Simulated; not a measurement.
The calculation used DFT PBE, scalar-relativistic, plane waves, PAW. All cells share a 420 eV cutoff and Γ-centred k meshes spaced at most about 0.3 Å⁻¹ (about 0.25 or finer for metals, 2π included). No spin polarisation.

These are static total energies at zero pressure.

Two forms of TaBi2O2 were relaxed alike.

A.

```yaml
crystal:
  lattice:
    - [1.70087, 0.98200, 10.02738]
    - [-1.70087, 0.98200, 10.02738]
    - [0.00000, -1.96400, 10.02738]
  atoms:
    - { symbol: Ta, position: [0.50000, 0.50000, 0.50000] }
    - { symbol: Bi, position: [0.38494, 0.38494, 0.38494] }
    - { symbol: Bi, position: [0.61506, 0.61506, 0.61506] }
    - { symbol: O, position: [0.85672, 0.85672, 0.85672] }
    - { symbol: O, position: [0.14328, 0.14328, 0.14328] }
```

B.

```yaml
crystal:
  lattice:
    - [3.33119, 0.00000, 0.00000]
    - [-1.66559, 2.88489, 0.00000]
    - [0.00000, 0.00000, 11.63316]
  atoms:
    - { symbol: Ta, position: [0.00000, 0.00000, 0.00000] }
    - { symbol: Bi, position: [0.66667, 0.33333, 0.37488] }
    - { symbol: Bi, position: [0.33333, 0.66667, 0.62512] }
    - { symbol: O, position: [0.33333, 0.66667, 0.07026] }
    - { symbol: O, position: [0.66667, 0.33333, 0.92974] }
```

Question: Which would you expect to be lower, and how large is the difference?

Answer: A is lower, by 56 meV/atom. A has space group R-3m (No. 166), 20.1 Å³/atom and no gap on its mesh; B has space group P-3m1 (No. 164), 22.4 Å³/atom and no gap. Counting O atoms around Bi and Ta (those within 1.25 times the shortest such distance or 1.15 times the sum of covalent radii; the shortest distance is added where it is long for a bond), A has Ta 6, Bi 3 from 3.4 Å and B has Ta 6, Bi 3 from 4.0 Å. Both come from invented guesses. The lowest form computed isn't among them: it has space group C2 (No. 5), 23.7 Å³/atom and lies 99 meV/atom below the best shown.

Weakly bound directions are ill-defined at this level, which has no dispersion term (P-3m1), and this can change margins and order among such cells. Spin–orbit coupling, which can matter for Bi and Ta, is left out. In R-3m, P-3m1 an odd number of electrons in the primitive cell allows no gap without spin; a larger cell or a magnetic state could open one. A magnetic state wasn't ruled out in cells without spin, among them R-3m, P-3m1. Cells relaxed within their symmetry can be saddle points. Some candidate types were left out of the draw beforehand, so a known form may be missing.
